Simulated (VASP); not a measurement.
# ZnS: RPA energy, by functional

ZnS, F-43m (no. 216), 2 atoms in the cell.

| Functional | RPA correlation energy, extrapolated (eV) | RPA correlation energy without the interpolated long-wave part (eV) | Correlation energy at the largest cutoff (eV) | Total energy with exact exchange and no correlation (eV) | Total energy in the RPA (eV) |
|---|---|---|---|---|---|
| PBE | -20.936 | -20.497 | -19.247 | -11.582 | -32.519 |
| PBEsol | -21.030 | -20.585 | -19.343 | -11.489 | -32.519 |
| r2SCAN | -20.054 | -19.635 | -18.414 | -11.889 | -31.943 |
| HSE06 | -19.246 | -18.855 | -17.633 | -12.113 | -31.359 |
| PBE0 | -18.920 | -18.539 | -17.315 | -12.099 | -31.019 |

Limits: The cell's absolute correlation energy isn't converged; only differences at like settings carry meaning.

## Input of the first row

INCAR.step1:
```
SYSTEM = ZnS
  ISMEAR = 0
  SIGMA = 0.05
  EDIFF = 1E-8
  PREC = Accurate
  LASPH = .TRUE.
  LREAL = .FALSE.
  LCHARG = .FALSE.
  ENCUT = 400
  GGA = PE
  LWAVE = .TRUE.
  ALGO = Normal
```

INCAR.step2, as INCAR.step1 but for:
```
- LWAVE = .TRUE.
- ALGO = Normal
+ ALGO = Eigenval
+ NELM = 1
+ LWAVE = .FALSE.
+ PRECFOCK = Fast
+ LHFCALC = .TRUE.
+ AEXX = 1.0
+ ALDAC = 0.0
+ AGGAC = 0.0
+ HFRCUT = -1
```

INCAR.step3:
```
SYSTEM = ZnS
  ISMEAR = 0
  SIGMA = 0.05
  EDIFF = 1E-8
  PREC = Accurate
  LASPH = .TRUE.
  LREAL = .FALSE.
  LCHARG = .FALSE.
  ENCUT = 400
  GGA = PE
  ALGO = Exact
  NELM = 1
  NBANDS = 725
  LWAVE = .TRUE.
```

INCAR.step4:
```
SYSTEM = ZnS
  ISMEAR = 0
  SIGMA = 0.05
  EDIFF = 1E-8
  PREC = Accurate
  LASPH = .TRUE.
  LREAL = .FALSE.
  LCHARG = .FALSE.
  ENCUT = 400
  GGA = PE
  ALGO = ACFDT
  NOMEGA = 12
  NBANDS = 728
  LWAVE = .FALSE.
  PRECFOCK = Fast
  ESF_SPLINES = .TRUE.
```

KPOINTS:
```
k-points
0
Gamma
  2 2 2
```

POSCAR:
```
ZnS
1.0
    0.0000000000      2.7020000000      2.7020000000
    2.7020000000      0.0000000000      2.7020000000
    2.7020000000      2.7020000000      0.0000000000
Zn S
1 1
Direct
    0.7500000000      0.7500000000      0.7500000000
    0.0000000000      0.0000000000      0.0000000000
```

Commands (each step's output is kept before the next begins):
```
cat potpaw_PBE.64/Zn_GW/POTCAR potpaw_PBE.64/S_GW/POTCAR > POTCAR
cp INCAR.step1 INCAR
mpirun -np 4 vasp_std > vasp.out
cp INCAR.step2 INCAR
mpirun -np 4 vasp_std > vasp.out
cp INCAR.step3 INCAR
mpirun -np 4 vasp_std > vasp.out
cp INCAR.step4 INCAR
mpirun -np 4 vasp_std > vasp.out
```

Changes of row 3 against the first:
```
(steps 1 and 3)
- GGA = PE
+ METAGGA = R2SCAN
+ LMIXTAU = True
```

VASP 6.6.1 took 51 s on 4 cores (Intel Xeon Platinum 8259CL @ 2.50GHz (Skylake/Cascade Lake)), a shared host.
